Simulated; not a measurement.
Piezoelectric tensor of Mo2WS6

The calculation used DFT PBE, scalar-relativistic, plane waves, PAW. Cutoff 420 eV, 12×12×2 k-points (Γ-centred), fixed occupations. No spin polarisation.

Relaxed structure:
```
Mo W S
1.0
     3.18579    0.00000    0.00000
    -1.59290    2.75898    0.00000
     0.00000    0.00000   23.35663
Mo W S
2 1 6
Direct
  0.00000 0.00000 0.66647
  0.00000 0.00000 0.33353
  0.00000 0.00000 0.00000
  0.33333 0.66667 0.73336
  0.33333 0.66667 0.06730
  0.33333 0.66667 0.40043
  0.33333 0.66667 0.93270
  0.33333 0.66667 0.26664
  0.33333 0.66667 0.59957
```

The structure comes from a generated guess, relaxed at this level; another structure or a mixture of phases may lie lower. Spin–orbit coupling is left out, which matters for heavy elements. No dispersion correction is applied, so modes and constants that involve weak contacts between layers, chains or molecules come out too soft.

Give the relaxed-ion proper piezoelectric stress tensor e_iJ (C/m², Voigt columns xx yy zz yz xz xy).

## Answers

```
x    0.000  0.000  0.000  0.000  0.000  0.414
y    0.414 -0.414  0.000  0.000  0.000  0.000
z    0.000  0.000  0.000  0.000  0.000  0.000
```
Signs follow the orientation of the cell as given.

Time and hardware: the PBE elastic-constant run behind this (9 atoms in its input) needed 27 min of wall time on 4 threads of Arm Neoverse N1, with a peak memory of 1.4 GiB. Launch command: `dft run input.yaml --threads 4 --pin off --max-ram 8192MiB --backend cpu --events-out ev --progress --plain --runs-dir out`. The host was shared, and the program was a development build.
